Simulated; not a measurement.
The calculation used DFT PBE, scalar-relativistic, plane waves, PAW. All cells share a 420 eV cutoff and Γ-centred k meshes spaced at most about 0.3 Å⁻¹ (about 0.25 or finer for metals, 2π included). No spin polarisation.

All energies are static (0 K, no zero-point motion).

Two forms of Mg3BeS were relaxed alike.

A. Space group Pm-3m (No. 221), cubic, a = 4.783 Å. Mg has 2 S at 2.39 Å, 4 Be at 3.38 Å and 8 Mg at 3.38 Å; Be is surrounded by 12 Mg at 3.38 Å (long against covalent radii, as for large ions); S is surrounded by 6 Mg at 2.39 Å.

B. Space group Pm-3m (No. 221), cubic, a = 4.716 Å. Mg has 2 Be at 2.36 Å, 4 S at 3.33 Å and 8 Mg at 3.33 Å; Be has 6 Mg at 2.36 Å; around S lie 12 Mg at 3.33 Å.

Question: Which placement of the atoms is lower in energy, and by how much?

Answer: They are level within the accuracy (2 meV/atom apart, with A the lower in these runs). The two share one framework of sites and differ in which element sits where. A has the antiperovskite type, space group Pm-3m (No. 221), 21.9 Å³/atom and no gap on its mesh; B has the antiperovskite type, space group Pm-3m (No. 221), 21.0 Å³/atom and no gap. Counting Be or Mg atoms around S (for each partner element, those within 1.25 times its shortest distance or 1.15 times the sum of covalent radii, where it is the nearest in units of that sum or under 1.3; the shortest distance is added where it exceeds 1.18 times the sum of covalent radii), A has S 6 and B has S 12 from 3.3 Å. Even the lower one lies +0.21 eV/atom against the reference forms of the elements (uncorrected), so neither is stable at this level. Both come from invented guesses. The lowest form computed isn't among them: it has space group P-31m (No. 162), 19.4 Å³/atom and lies 0.34 eV/atom below the best shown.

The k mesh leaves some 4 meV/atom of noise in the energy of each metallic cell.
